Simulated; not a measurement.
# Mg started on a K site and K started on a Zn site in perovskite KZnF3, 40 atoms, charge 0

Wanted: geometry and frontier levels of the defect cell, compared across PBEsol and HSE06.

All numbers are computed with an electronic-structure code (PAW, plane waves).

## (1) The system as built

40 atoms (8 K, 1 Mg, 7 Zn, 24 F); a = 8.105 Å, b = 8.105 Å, c = 8.105 Å, α = 90.00°, β = 90.00°, γ = 90.00°. All atoms were shaken off their sites by about 0.02 Å along each axis. Defect site 1: (0.500, 0.500, 0.500). Defect site 2: (0.250, 0.250, 0.250).

Plan of the steps: (2) PBEsol relaxation at the single k point (¼, ¼, ¼), on 8 threads of AMD EPYC 7R43; (3) HSE06 single point at the single k point (¼, ¼, ¼), on 8 threads of AMD EPYC 7R43.

## (2) PBEsol relaxation in the fixed cell

Contents of in.yaml:

```yaml
crystal:
  lattice:
    - [8.104526, 0.000000, 0.000000]
    - [0.000000, 8.104526, 0.000000]
    - [0.000000, 0.000000, 8.104526]
  atoms:
    - { symbol: K, position: [0.002892, 0.996875, 0.002359] }
    - { symbol: K, position: [0.998698, 0.001172, 0.499816] }
    - { symbol: K, position: [0.003888, 0.502573, 0.001832] }
    - { symbol: K, position: [0.002347, 0.501443, 0.504747] }
    - { symbol: K, position: [0.500596, 0.003072, 0.998721] }
    - { symbol: K, position: [0.502283, 0.999532, 0.497557] }
    - { symbol: K, position: [0.499548, 0.502228, 0.999559] }
    - { symbol: K, position: [0.250877, 0.249792, 0.253767] }
    - { symbol: Mg, position: [0.504009, 0.500548, 0.499197] }
    - { symbol: Zn, position: [0.250119, 0.251537, 0.745278] }
    - { symbol: Zn, position: [0.254423, 0.749771, 0.246836] }
    - { symbol: Zn, position: [0.250765, 0.757345, 0.751271] }
    - { symbol: Zn, position: [0.750456, 0.247672, 0.244426] }
    - { symbol: Zn, position: [0.753803, 0.255254, 0.749671] }
    - { symbol: Zn, position: [0.749122, 0.748834, 0.248835] }
    - { symbol: Zn, position: [0.747534, 0.746763, 0.749601] }
    - { symbol: F, position: [0.250389, 0.249115, 0.001682] }
    - { symbol: F, position: [0.252678, 0.252351, 0.498864] }
    - { symbol: F, position: [0.252532, 0.752699, 0.996678] }
    - { symbol: F, position: [0.249690, 0.747682, 0.498405] }
    - { symbol: F, position: [0.753206, 0.248741, 0.995209] }
    - { symbol: F, position: [0.750137, 0.247853, 0.492246] }
    - { symbol: F, position: [0.749489, 0.745857, 0.000307] }
    - { symbol: F, position: [0.747203, 0.751391, 0.500402] }
    - { symbol: F, position: [0.995752, 0.249618, 0.251029] }
    - { symbol: F, position: [0.002840, 0.250386, 0.747284] }
    - { symbol: F, position: [0.999979, 0.746694, 0.248861] }
    - { symbol: F, position: [0.001511, 0.744085, 0.748882] }
    - { symbol: F, position: [0.500556, 0.244515, 0.245922] }
    - { symbol: F, position: [0.499799, 0.248945, 0.748099] }
    - { symbol: F, position: [0.503363, 0.750897, 0.251251] }
    - { symbol: F, position: [0.497847, 0.749561, 0.754998] }
    - { symbol: F, position: [0.250336, 0.996337, 0.248762] }
    - { symbol: F, position: [0.248557, 0.999675, 0.750457] }
    - { symbol: F, position: [0.251547, 0.501094, 0.248355] }
    - { symbol: F, position: [0.251148, 0.498974, 0.752266] }
    - { symbol: F, position: [0.749083, 0.001602, 0.249509] }
    - { symbol: F, position: [0.748721, 0.003461, 0.752609] }
    - { symbol: F, position: [0.748329, 0.504277, 0.249332] }
    - { symbol: F, position: [0.749295, 0.504045, 0.744336] }
  symmetry: { detect: false }
kpoints:
  mp_grid: { grid: [1, 1, 1], shift: [0.25, 0.25, 0.25] }
hamiltonian:
  xc: pbesol
scf:
  occupations: { method: fermi_dirac, width: 0.01 }
relax:
  f_tol: 0.03
  max_steps: 80
  escape_saddle: false
  adjacent_minimum: "off"
output:
  forces: true
  eigenvalues: true
  populations: true
  write_density: true
  write_potential: true
  elf: true
  volumetric_format: npy
```

Started as:

```sh
> dft run in.yaml --threads 8 --pin off --max-ram 13300MiB --runs-dir r --events-out ev --progress --plain
```

The log of the run:

```text
Pseudopotentials: kind: paw
Functional definition: PBEsol
  exchange = pbesol_x
  correlation = pbesol_c
Crystal: 40 atoms, lattice volume = 532.332 Å³
Basis set: ecut = 420 eV, 10395 PW (Γ), exchange–correlation on 120×120×120 points (8 copies of the dense FFT grid, shifted against one another)
Bands: 207, of which v1, the nominal top of the filled ones, is band 167 counted from 1 (166 counted from 0)
Symmetry: 1 space group operations
k-points: 1
Non-local potential: K, projectors of the file, l = 0: 3, l = 1: 2, l = 2: 2
Non-local potential: Mg, projectors of the file, l = 0: 3, l = 1: 2, l = 2: 1
Non-local potential: Zn, projectors of the file, l = 0: 2, l = 1: 2, l = 2: 3, l = 3: 1
Non-local potential: F, projectors of the file, l = 0: 2, l = 1: 2, l = 2: 1
PAW form: soft (Blöchl's): semilocal exchange-correlation on the pseudo side does not see the compensation charge
PAW frozen core: K, regenerated for the run's functional, and the local potential with it (the file was generated under x = pbe(κ = 0.804, μ = 0.2195149727645171), c = pbe(β = 0.06672455060314922))
PAW frozen core: Mg, regenerated for the run's functional, and the local potential with it (the file was generated under x = pbe(κ = 0.804, μ = 0.2195149727645171), c = pbe(β = 0.06672455060314922))
PAW frozen core: Zn, regenerated for the run's functional, and the local potential with it (the file was generated under x = pbe(κ = 0.804, μ = 0.2195149727645171), c = pbe(β = 0.06672455060314922))
PAW frozen core: F, regenerated for the run's functional, and the local potential with it (the file was generated under x = pbe(κ = 0.804, μ = 0.2195149727645171), c = pbe(β = 0.06672455060314922))
PAW one-centre angular grid: K, 110 points (default); XC on 64 Gauss nodes
PAW one-centre angular grid: Mg, 110 points (default); XC on 64 Gauss nodes
PAW one-centre angular grid: Zn, 590 points (default); XC on 64 Gauss nodes
PAW one-centre angular grid: F, 110 points (default); XC on 64 Gauss nodes
Initial density: superposition of atomic densities (neutral atoms: chi_scale 0, normalization atom), corrected by the library's trained network
Initial wavefunctions: pseudopotential atomic-orbital guess
Functional: x = pbesol(κ = 0.804, μ = 0.12345679012345678), c = pbesol(β = 0.046)
SCF iter   1: F=—  HF=-56246.758294 eV  |F-HF|=—  |Δ(HF+E_count)|=         —  Δρ=1.44e-2  dr2=7.30e-1  ethr=1.77e-3  ⟨swp⟩=6.0  Hψ=881  notcnv=0  defer=13
preconditioner: auto → Resta (q_TF=auto, 2.524 Å⁻¹)  ε∞=4.0  [insulator: Δε(μ)=2.367 eV  Ē_g=16.787 eV  σ=0.010 eV  W_gap=1.00  n_scr=146 (ndim 8)  ℏωp=29.1 eV  f_vac=0.047  D(μ)=0.00/eV (n_scr^D=0)  ε∞_Penn≈4.0]
SCF iter   2: F=—  HF=-56246.546445 eV  |F-HF|=—  |Δ(HF+E_count)|=   2.12e-1  Δρ=2.80e-3  dr2=4.93e-2  ethr=2.19e-4  ⟨swp⟩=2.0  Hψ=402  notcnv=0  defer=32
SCF iter   3: F=—  HF=-56246.537680 eV  |F-HF|=—  |Δ(HF+E_count)|=   8.77e-3  Δρ=1.36e-3  dr2=2.09e-2  ethr=1.47e-5  ⟨swp⟩=3.0  Hψ=350  notcnv=0  defer=32
SCF iter   4: F=—  HF=-56246.534298 eV  |F-HF|=—  |Δ(HF+E_count)|=   3.38e-3  Δρ=1.04e-3  dr2=6.44e-3  ethr=6.26e-6  ⟨swp⟩=3.0  Hψ=263  notcnv=0  defer=32
SCF iter   5: F=—  HF=-56246.531992 eV  |F-HF|=—  |Δ(HF+E_count)|=   2.31e-3  Δρ=1.89e-4  dr2=5.31e-4  ethr=1.93e-6  ⟨swp⟩=2.0  Hψ=316  notcnv=0  defer=32
SCF iter   6: F=—  HF=-56246.531877 eV  |F-HF|=—  |Δ(HF+E_count)|=   1.15e-4  Δρ=6.07e-5  dr2=3.19e-5  ethr=1.59e-7  ⟨swp⟩=2.0  Hψ=349  notcnv=0  defer=32
SCF iter   7: F=-56246.531872 eV  HF=-56246.531875 eV  |F-HF|=3.80e-6  |Δ(HF+E_count)|=   1.53e-6  Δρ=4.22e-5  dr2=6.63e-6  ethr=6.74e-9  ⟨swp⟩=18.0  Hψ=2255  notcnv=0
SCF 1 converged in 7 iterations: F = -56246.531872 eV  dr2 = 6.63e-6
relax step   1: F+E_penalty+E_count = -56246.53187160 eV  Δ(F+E_penalty+E_count) = +0.000e0 eV  max|allowed force component| = 5.360e0 eV/Å  Δτ_max = 0.0000 Å  (7 SCF iters, dr2 threshold 2.25e-5 eV, accepted)
[... from here on, the SCF cycles and remarks between the steps are left out ...]
relax step   2: F+E_penalty+E_count = -56249.74309100 eV  Δ(F+E_penalty+E_count) = -3.211e0 eV  max|allowed force component| = 1.726e0 eV/Å  Δτ_max = 0.1949 Å  (7 SCF iters, dr2 threshold 1.00e-4 eV, accepted)
relax step   3: F+E_penalty+E_count = -56250.48597590 eV  Δ(F+E_penalty+E_count) = -7.429e-1 eV  max|allowed force component| = 8.805e-1 eV/Å  Δτ_max = 0.2000 Å  (7 SCF iters, dr2 threshold 1.00e-4 eV, accepted)
relax step   4: F+E_penalty+E_count = -56250.86421621 eV  Δ(F+E_penalty+E_count) = -3.782e-1 eV  max|allowed force component| = 5.819e-1 eV/Å  Δτ_max = 0.1865 Å  (6 SCF iters, dr2 threshold 8.03e-5 eV, accepted)
relax step   5: F+E_penalty+E_count = -56251.26321413 eV  Δ(F+E_penalty+E_count) = -3.990e-1 eV  max|allowed force component| = 5.437e-1 eV/Å  Δτ_max = 0.1964 Å  (7 SCF iters, dr2 threshold 8.82e-5 eV, accepted)
relax step   6: F+E_penalty+E_count = -56251.72946702 eV  Δ(F+E_penalty+E_count) = -4.663e-1 eV  max|allowed force component| = 6.471e-1 eV/Å  Δτ_max = 0.2000 Å  (7 SCF iters, dr2 threshold 1.00e-4 eV, accepted)
relax step   7: F+E_penalty+E_count = -56252.31561800 eV  Δ(F+E_penalty+E_count) = -5.862e-1 eV  max|allowed force component| = 5.632e-1 eV/Å  Δτ_max = 0.2000 Å  (7 SCF iters, dr2 threshold 1.00e-4 eV, accepted)
relax step   8: F+E_penalty+E_count = -56252.82569086 eV  Δ(F+E_penalty+E_count) = -5.101e-1 eV  max|allowed force component| = 3.679e-1 eV/Å  Δτ_max = 0.1948 Å  (7 SCF iters, dr2 threshold 1.00e-4 eV, accepted)
relax step   9: F+E_penalty+E_count = -56253.09022384 eV  Δ(F+E_penalty+E_count) = -2.645e-1 eV  max|allowed force component| = 1.909e-1 eV/Å  Δτ_max = 0.2000 Å  (7 SCF iters, dr2 threshold 5.78e-5 eV, accepted)
relax step  10: F+E_penalty+E_count = -56253.15370909 eV  Δ(F+E_penalty+E_count) = -6.349e-2 eV  max|allowed force component| = 7.034e-2 eV/Å  Δτ_max = 0.2000 Å  (8 SCF iters, dr2 threshold 9.81e-6 eV, accepted)
relax step  11: F+E_penalty+E_count = -56253.14771542 eV  Δ(F+E_penalty+E_count) = +5.994e-3 eV  max|allowed force component| = 1.168e-1 eV/Å  Δτ_max = 0.0511 Å  (9 SCF iters, rejected (line search))
relax step  12: F+E_penalty+E_count = -56253.15962119 eV  Δ(F+E_penalty+E_count) = -5.912e-3 eV  max|allowed force component| = 3.098e-2 eV/Å  Δτ_max = 0.0256 Å  (9 SCF iters, accepted)
relax step  13: F+E_penalty+E_count = -56253.16182218 eV  Δ(F+E_penalty+E_count) = -2.201e-3 eV  max|allowed force component| = 1.057e-2 eV/Å  Δτ_max = 0.0425 Å  (8 SCF iters, accepted)
relax step  14: F+E_penalty+E_count = -56253.16323356 eV  Δ(F+E_penalty+E_count) = -1.411e-3 eV  max|allowed force component| = 4.391e-2 eV/Å  Δτ_max = 0.0997 Å  (9 SCF iters, accepted)
relax step  15: F+E_penalty+E_count = -56253.16551602 eV  Δ(F+E_penalty+E_count) = -2.282e-3 eV  max|allowed force component| = 6.078e-2 eV/Å  Δτ_max = 0.0574 Å  (8 SCF iters, accepted)
relax step  16: F+E_penalty+E_count = -56253.18397674 eV  Δ(F+E_penalty+E_count) = -1.846e-2 eV  max|allowed force component| = 1.343e-1 eV/Å  Δτ_max = 0.1915 Å  (7 SCF iters, dr2 threshold 3.69e-6 eV, accepted)
relax step  17: F+E_penalty+E_count = -56253.21918449 eV  Δ(F+E_penalty+E_count) = -3.521e-2 eV  max|allowed force component| = 1.642e-1 eV/Å  Δτ_max = 0.1929 Å  (6 SCF iters, dr2 threshold 1.80e-5 eV, accepted)
relax step  18: F+E_penalty+E_count = -56253.20372378 eV  Δ(F+E_penalty+E_count) = +1.546e-2 eV  max|allowed force component| = 3.313e-1 eV/Å  Δτ_max = 0.1941 Å  (7 SCF iters, dr2 threshold 2.70e-5 eV, rejected (line search))
relax step  19: F+E_penalty+E_count = -56253.25542009 eV  Δ(F+E_penalty+E_count) = -3.624e-2 eV  max|allowed force component| = 4.925e-2 eV/Å  Δτ_max = 0.0970 Å  (9 SCF iters, accepted)
relax step  20: F+E_penalty+E_count = -56253.25946076 eV  Δ(F+E_penalty+E_count) = -4.041e-3 eV  max|allowed force component| = 1.152e-2 eV/Å  Δτ_max = 0.0478 Å  (8 SCF iters, accepted)
SCF converged after 8 iterations
Free energy (F): -56253.259461 eV
Harris-Foulkes:  -56253.259461 eV  (|F-HF|=4.00e-9)
Internal energy: -56253.259461 eV  (E = F + TS)
E sigma→0 (E₀):  -56253.259461 eV
Fermi energy:    6.176032 eV
--- Per-component energies (eV) ---
  E_band       = -1601.085922
  E_kinetic    = 7992.102596
  E_local      = -32774.421648  (includes V_loc(G=0)·N_el)
  E_nonlocal   = 6353.044977
  E_hartree    = 12845.885340
  E_xc         = -3930.929791
  E_vxc        = -4146.603503  (∫ρ·V_xc dr)
  E_paw        = -23620.854214  (= ΣΔE_a)
  E_vpaw       = -4717.018869  (= ΣTr[D̂ρ^β])
  E_aug_tail   = 0.046279  (compensation charges beyond the density's cutoff)
  E_ewald      = -23125.655052
  E_core_change = 7.522051  (= ΣΔE_core)
  E_smearing   = -0.000000  (= −TS)
  E_closure    = -0.000000  (closes the sum)
  Σ components = -56253.259461   (vs F -56253.259461, Δ=0.00e0)
--- Forces (eV/Å), atoms counted from 1 ---
  atom   1  K     -0.00024714    -0.00148515    -0.00035433
  atom   2  K      0.00436842    -0.00153401    -0.00021967
  atom   3  K     -0.00270254     0.00143495     0.00054081
  atom   4  K      0.00099053     0.00053259     0.00061291
  atom   5  K      0.00017546     0.00151739    -0.00017264
  atom   6  K     -0.00414682    -0.00031407    -0.00343864
  atom   7  K      0.00266374     0.00018072     0.00314514
  atom   8  K      0.00134995     0.00057057     0.00173718
  atom   9  Mg     0.00235564    -0.00355793    -0.00232796
  atom  10  Zn     0.00341242     0.00553870    -0.00511540
  atom  11  Zn     0.00395061     0.00043262     0.00371270
  atom  12  Zn     0.00336814    -0.00144866    -0.00429682
  atom  13  Zn    -0.00658434     0.00921316    -0.00191342
  atom  14  Zn    -0.00220556     0.00420438    -0.00361914
  atom  15  Zn    -0.00793558    -0.01151891     0.00081401
  atom  16  Zn    -0.00428782    -0.00729975    -0.00102444
  atom  17  F     -0.00163357     0.00056904    -0.00158511
  atom  18  F     -0.00210273    -0.00261557     0.00523971
  atom  19  F     -0.00027316    -0.00058337    -0.00070862
  atom  20  F      0.00074452    -0.00023598    -0.00084846
  atom  21  F      0.00151809    -0.00175267    -0.00042932
  atom  22  F     -0.00127138    -0.00121049    -0.00018507
  atom  23  F     -0.00041564     0.00165150    -0.00588347
  atom  24  F      0.00188399     0.00330741     0.00341648
  atom  25  F     -0.00238639     0.00062743    -0.00160936
  atom  26  F     -0.00181132    -0.00115328     0.00103452
  atom  27  F     -0.00384071     0.00278533    -0.00058307
  atom  28  F      0.00001775    -0.00081932     0.00103643
  atom  29  F      0.00561347     0.00132543     0.00091354
  atom  30  F      0.00392406     0.00038381     0.00234337
  atom  31  F      0.00179690     0.00177547    -0.00215380
  atom  32  F     -0.00130309     0.00027195     0.00401364
  atom  33  F      0.00186516    -0.00172579     0.00046231
  atom  34  F      0.00013586    -0.00204083     0.00163172
  atom  35  F      0.00122175     0.00351339     0.00166375
  atom  36  F     -0.00063112     0.00087744     0.00194678
  atom  37  F      0.00099587     0.00012362     0.00027320
  atom  38  F     -0.00138755     0.00240569     0.00023318
  atom  39  F      0.00276837    -0.00167816    -0.00030137
  atom  40  F      0.00008481    -0.00235085     0.00201274
  max |Σ_I F_I| component: 8.22e-5 eV/Å
--- Band table (eV) ---
  k-point 0: bands = [... 155 lower levels ..., "2.5766", "2.6118", "2.6775", "2.7410", "2.8149", "2.8613", "3.2169", "3.3040", "3.4305", "3.4837", "3.5786", "3.7554", "8.5967", "9.8863", "10.0634", "10.3173", "10.9248", "11.1294", "11.5113", "12.1934", "12.3291", "12.6409", "12.6739", "12.8473", ... 28 higher levels ...]
--- Relaxed structure (20 steps of the walk, 18 accepted, 0 SCFs on fresh bases) ---
  F+E_penalty+E_count = -56253.25946076 eV   max|allowed force component| = 1.152e-2 eV/Å
  atoms:
    - { symbol: K, position: [0.004732433339311429, 1.00224887627095, -0.01000310101118305] }
    - { symbol: K, position: [0.9885800782900472, -0.013187123081221578, 0.5172509963796864] }
[... 5 atoms left out ...]
    - { symbol: K, position: [0.23863402734392747, 0.2509543466780538, 0.2771017598840719] }
    - { symbol: Mg, position: [0.4534280506862669, 0.5770518764157792, 0.4482315212100026] }
    - { symbol: Zn, position: [0.27025912465160307, 0.2650088461984385, 0.7431630100054841] }
[... 7 atoms left out ...]
    - { symbol: F, position: [0.3542778208823452, 0.3684001319379627, 0.5317776296830319] }
[... 1 atom left out ...]
    - { symbol: F, position: [0.23678195279237865, 0.7029559626944392, 0.496710853880913] }
[... 1 atom left out ...]
    - { symbol: F, position: [0.7585309063510494, 0.22207858007232784, 0.5083912105738981] }
[... 6 atoms left out ...]
    - { symbol: F, position: [0.5238383263605559, 0.20291972274591544, 0.23071422690359067] }
    - { symbol: F, position: [0.5150272426075687, 0.22796861711704552, 0.7742839591414075] }
[... 4 atoms left out ...]
    - { symbol: F, position: [0.3173661085644332, 0.534210195887471, 0.23715531678629373] }
[... 5 atoms left out; the next input holds them all, rounded ...]
--- Löwdin populations: 40 sites ---
  site symbol       q [e]
     0      K      8.1886
     1      K      8.1855
     2      K      8.1866
     3      K      8.1930
     4      K      8.1876
     5      K      8.1907
     6      K      8.1951
     7      K      8.1470
     8     Mg      8.3509
     9     Zn     10.4616
    10     Zn     10.4623
    11     Zn     10.4622
    12     Zn     10.4609
    13     Zn     10.4568
    14     Zn     10.4631
    15     Zn     10.4592
    16      F      7.7304
    17      F      7.7345
    18      F      7.7174
    19      F      7.7251
    20      F      7.7190
    21      F      7.7197
    22      F      7.7137
    23      F      7.7206
    24      F      7.7212
    25      F      7.7164
    26      F      7.7166
    27      F      7.7225
    28      F      7.7202
    29      F      7.7207
    30      F      7.7268
    31      F      7.7181
    32      F      7.7243
    33      F      7.7160
    34      F      7.7215
    35      F      7.7205
    36      F      7.7225
    37      F      7.7155
    38      F      7.7250
    39      F      7.7182
  spilling = 0.004916 (of n_electrons = 334.000000)
```

Wall time 1.9 min (8 threads of AMD EPYC 7R43, shared host); peak memory 1.1 GiB.

Step by step:

| accepted step | energy change (eV) | largest force component (eV/Å) | SCF cycles |
| --- | --- | --- | --- |
| 1 | 0.000 | 5.360 | 7 |
| 2 | -3.211 | 1.726 | 7 |
| 3 | -3.954 | 0.881 | 7 |
| 4 | -4.332 | 0.582 | 6 |
| 5 | -4.731 | 0.544 | 7 |
| 6 | -5.198 | 0.647 | 7 |
| 7 | -5.784 | 0.563 | 7 |
| 8 | -6.294 | 0.368 | 7 |
| 9 | -6.558 | 0.191 | 7 |
| 10 | -6.622 | 0.070 | 8 |
| 11 | -6.628 | 0.031 | 9 |
| 12 | -6.630 | 0.011 | 8 |
| 13 | -6.631 | 0.044 | 9 |
| 14 | -6.634 | 0.061 | 8 |
| 15 | -6.652 | 0.134 | 7 |
| 16 | -6.687 | 0.164 | 6 |
| 17 | -6.724 | 0.049 | 9 |
| 18 | -6.728 | 0.012 | 8 |

Largest shifts, less the median shift:

| atom | shift (Å) | dx | dy | dz |
| --- | --- | --- | --- | --- |
| F18 | 1.296 | 0.823 | 0.967 | 0.260 |
| F39 | 0.931 | -0.746 | 0.084 | 0.551 |
| Mg9 | 0.873 | -0.410 | 0.647 | -0.420 |
| F32 | 0.770 | 0.030 | -0.344 | -0.688 |
| F25 | 0.754 | -0.301 | 0.690 | 0.041 |
| F33 | 0.639 | -0.580 | -0.193 | 0.185 |
| F35 | 0.617 | 0.533 | 0.295 | -0.097 |
| F31 | 0.502 | -0.064 | 0.309 | 0.390 |

The shell about the placed atom Mg9 (Å):

| atom | before (Å) | after (Å) | own shift (Å) |
| --- | --- | --- | --- |
| F18 | 2.863 | 1.991 | 1.278 |
| F39 | 2.832 | 2.025 | 0.932 |
| F35 | 2.884 | 2.065 | 0.604 |
| F20 | 2.874 | 2.068 | 0.378 |
| F31 | 2.856 | 2.101 | 0.491 |
| F32 | 2.894 | 2.113 | 0.776 |
| Zn11 | 3.515 | 2.909 | 0.261 |
| F24 | 2.832 | 3.030 | 0.237 |

Top filled level 3.755 eV, lowest empty level 8.597 eV: 4.84 eV apart at the single k point (¼, ¼, ¼).

Density in a lattice plane of the grid's cell (edges 8.10 and 8.10 Å, at 0.577 of the third edge), which holds Mg.

Ten even steps from ' ' (0.02 e/Å³) to '@' (27.66 e/Å³):
```
                                                
                                                
                                                
            ..                                  
                                                
                                                
                                                
                                                
                                                
                    ..::                        
                    ++@@--                      
                    ..--..                      
                                                
                                                
              ..::                              
              ....                              
                                                
                                                
                                                
                                                
```
Columns run along the first of these edges and rows up along the second, over one cell in 24 and 20 even steps from the bottom left corner. Atoms in the plane (fractional): Mg at (0.45, 0.45).

ELF in the same plane.

Values, 12 rows by 12 columns:
```
0.75 0.35 0.07 0.31 0.08 0.16 0.64 0.22 0.03 0.03 0.01 0.40
0.03 0.02 0.60 0.78 0.58 0.02 0.01 0.01 0.13 0.44 0.27 0.02
0.05 0.03 0.51 0.74 0.45 0.03 0.24 0.04 0.31 0.69 0.53 0.03
0.04 0.01 0.06 0.13 0.04 0.14 0.53 0.14 0.10 0.42 0.21 0.02
0.84 0.32 0.04 0.11 0.03 0.03 0.15 0.09 0.01 0.02 0.03 0.69
0.87 0.51 0.14 0.43 0.05 0.41 0.42 0.01 0.02 0.03 0.07 0.84
0.68 0.17 0.06 0.11 0.02 0.39 0.42 0.21 0.50 0.12 0.02 0.50
0.05 0.02 0.03 0.33 0.64 0.07 0.03 0.67 0.78 0.50 0.02 0.03
0.56 0.14 0.09 0.75 0.73 0.59 0.03 0.48 0.69 0.26 0.03 0.34
0.32 0.08 0.06 0.60 0.79 0.38 0.01 0.02 0.07 0.04 0.03 0.22
0.30 0.14 0.01 0.06 0.09 0.07 0.50 0.15 0.04 0.08 0.01 0.11
0.86 0.69 0.02 0.01 0.01 0.49 0.82 0.44 0.07 0.20 0.02 0.67
```
Columns run along the first of these edges and rows up along the second, over one cell in 12 and 12 even steps from the bottom left corner. Atoms in the plane (fractional): Mg at (0.45, 0.45).

Both are smooth fields of the valence electrons: close to the nuclei they are not physical.

Maxima of ELF outside the ion cores: 0.83 in the shell around F, 0.6 Å from F; 0.82 beside F, off the lines to its neighbours, 0.6 Å from F.

(Part 1 of 2 ends here.)
